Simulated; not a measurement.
Computed with DFT PBE, scalar-relativistic, plane waves, PAW. All cells share a 420 eV cutoff and Γ-centred k meshes spaced at most about 0.3 Å⁻¹ (about 0.25 or finer for metals, 2π included). No spin polarisation in the final relaxations.

These are static total energies at zero pressure. All come from trial cells, and lower structures may exist.

Problem. Order these relaxed structures of LaF5 by energy, lowest first, with the energy over the lowest of them.
1.

```
La F
1.0
     2.24298   -6.94445    0.00000
     2.24298    6.94445    0.00000
     0.00000    0.00000    6.47873
La F
1 5
Direct
  0.50000 0.50000 0.00000
  0.00000 0.50000 0.50000
  0.50000 0.00000 0.50000
  0.50000 0.50000 0.67505
  0.50000 0.50000 0.32495
  0.00000 0.00000 0.00000
```

2.

```
La F
1.0
     4.24965    0.00000    0.00000
    -2.12483    3.68031    0.00000
     0.00000    0.00000    5.08526
La F
1 5
Direct
  0.00000 0.00000 0.00000
  0.33333 0.66667 0.00000
  0.66667 0.33333 0.00000
  0.50000 0.00000 0.50000
  0.50000 0.50000 0.50000
  0.00000 0.50000 0.50000
```

3.

```
La F
1.0
     0.00000    3.26039    3.26039
     3.26039    0.00000    3.26039
     3.26039    3.26039    0.00000
La F
1 5
Direct
  0.00000 0.00000 0.00000
  0.62572 0.62572 0.62572
  0.12285 0.62572 0.62572
  0.62572 0.62572 0.12285
  0.62572 0.12285 0.62572
  0.25000 0.25000 0.25000
```

4.

```
La F
1.0
     4.94592    0.00000    0.00000
    -2.47296    4.28329    0.00000
     0.00000    0.00000    4.68608
La F
1 5
Direct
  0.33333 0.66667 0.50000
  0.83567 0.16433 0.50000
  0.83567 0.67135 0.50000
  0.32865 0.16433 0.50000
  0.33333 0.66667 0.00000
  0.66667 0.33333 0.00000
```

Solution. 4 (0 meV/atom), 2 (51 meV/atom), 3 (76 meV/atom), 1 (316 meV/atom). Forms: 4 P-6m2; 2 P6/mmm; 3 F-43m; 1 Cmmm. Counting F atoms around La (those within 1.25 times the shortest such distance or 1.15 times the sum of covalent radii, 1.27 where that leaves under three): cell 4 has La 8; cell 2 has La 6; cell 3 has La 16; cell 1 has La 4.

Weakly bound directions are ill-defined at this level, which has no dispersion term (Cmmm), and this can change margins and order among such cells. A magnetic state wasn't ruled out in cells without spin, among them P-6m2, F-43m, Cmmm. Cells relaxed within their symmetry can be saddle points. Some types were kept out of the candidates beforehand, so the set may lack a known form.

Cost: 4 of the runs behind this (PBE cell relaxation; inputs of 6 atoms) took 52 s to 2.5 min of wall time each, on one thread of Intel Xeon at 2.5 GHz (Skylake/Cascade Lake). Launch command: `dft run input.yaml --threads 1 --pin off --max-ram 2560MiB --backend cpu --events-out ev --progress --plain --runs-dir out`. The hosts were shared with other jobs. The program was a development build.
